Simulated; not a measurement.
Level of theory: DFT PBE, scalar-relativistic, plane waves, PAW. All cells share a 420 eV cutoff and Γ-centred k meshes spaced at most about 0.3 Å⁻¹ (about 0.25 or finer for metals, 2π included). No spin polarisation.

These are static total energies at zero pressure.

Two forms of La₂Zr₂O were relaxed alike.

A. Space group P-6m2 (No. 187), hexagonal, a = 3.558 Å, c = 11.998 Å. Around La lie 3 Zr at 3.38 Å, 6 La at 3.56 Å, 3 O at 3.90 Å and 3 Zr at 3.90 Å; around Zr on its first site lie 6 La at 3.38 Å and 6 Zr at 3.56 Å; Zr on its second site has 3 O at 2.05 Å, 6 Zr at 3.56 Å and 6 La at 3.90 Å; O has 3 Zr at 2.05 Å, 6 O at 3.56 Å and 6 La at 3.90 Å.

B. Space group P6/mmm (No. 191), hexagonal, a = 5.191 Å, c = 6.519 Å. La is surrounded by 3 La at 3.00 Å, 3 O at 3.00 Å and 6 Zr at 3.60 Å; Zr is surrounded by 1 O at 2.00 Å, 1 Zr at 2.53 Å and 6 La at 3.60 Å; around O lie 2 Zr at 2.00 Å and 6 La at 3.00 Å.

Question: Which would you expect to be lower, and how large is the difference?

Answer: A is lower, by 1.10 eV/atom. A has space group P-6m2 (No. 187), 26.3 Å³/atom and no gap on its mesh; B has space group P6/mmm (No. 191), 30.4 Å³/atom and no gap. Counting La or Zr atoms around O (for each partner element, those within 1.25 times its shortest distance or 1.15 times the sum of covalent radii, where it is the nearest in units of that sum or under 1.3; a plus sign parts groups by distance over the sum of covalent radii), A has O 3 and B has O 2+6. The denser one is the lower, and pressure would at first widen the difference. Both come from invented guesses. The lowest form computed isn't among them: it has space group P-3m1 (No. 164), 23.7 Å³/atom and lies 129 meV/atom below the best shown.

Cells relaxed within their symmetry can be saddle points. Some candidate types were left out of the draw beforehand, so a known form may be missing.
